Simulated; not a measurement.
# What a trial cell of As2Se relaxes into

Method: DFT PBE, scalar-relativistic, plane waves, PAW. Cutoff 420 eV, Γ-centred k mesh, Gaussian smearing, no spin polarisation in the final step.

The start puts As2Se on the anti-rutile structure type (P4_2/mnm, No. 136), with Se in place of Ti, As in place of O, at a guessed volume.

```yaml
crystal:
  lattice:
    - [5.96144, 0.00000, 0.00000]
    - [0.00000, 5.96144, 0.00000]
    - [0.00000, 0.00000, 3.83977]
  atoms:
    - { symbol: As, position: [0.30600, 0.30600, 0.00000] }
    - { symbol: As, position: [0.19400, 0.80600, 0.50000] }
    - { symbol: As, position: [0.69400, 0.69400, 0.00000] }
    - { symbol: As, position: [0.80600, 0.19400, 0.50000] }
    - { symbol: Se, position: [0.00000, 0.00000, 0.00000] }
    - { symbol: Se, position: [0.50000, 0.50000, 0.50000] }
```

Cell and atoms relax at zero pressure; the relaxation can't lower the symmetry of the start. After a coarse first stage the cell is made exact in the group found at 0.06 Å.

The zero of energy is the elements' standard structures at the same level; no fitted shifts are applied.

(1) Which crystal results?

(2) What are its volume, energy, density and gap?

Answers

(1) It keeps P4_2/mnm (No. 136). The result has the rutile structure. Conventional cell: a = 6.704 Å, c = 3.330 Å. As has 3 Se at 2.65–2.67 Å; around Se lie 6 As at 2.65–2.67 Å and 2 Se at 3.33 Å.

```cif
data_structure
_symmetry_space_group_name_H-M 'P4_2/mnm'
_symmetry_Int_Tables_number 136
_cell_length_a 6.7038
_cell_length_b 6.7038
_cell_length_c 3.3297
_cell_angle_alpha 90.000
_cell_angle_beta 90.000
_cell_angle_gamma 90.000
_cell_volume 149.64
loop_
_atom_site_label
_atom_site_type_symbol
_atom_site_symmetry_multiplicity
_atom_site_Wyckoff_symbol
_atom_site_fract_x
_atom_site_fract_y
_atom_site_fract_z
_atom_site_occupancy
As1 As 4 f 0.27925 0.27925 0.00000 1
Se1 Se 2 a 0.00000 0.00000 0.00000 1
```

(2) The volume per atom is 24.94 Å³, the density is 5.08 g/cm³ and the energy over the elements is 0.72 eV/atom. The gap on the 6×6×12 mesh is 0 eV (a metal).

The final run used a 6×6×12 mesh on its 6-atom cell and 0.10 eV smearing. For metals, differences of a few meV/atom aren't resolved. Symmetry constrained the relaxation, so the result can be a saddle point.

Cost: 4 runs of about 7.2 core-minutes in all, on Intel Xeon Platinum 8259CL (Skylake/Cascade Lake) (shared hosts).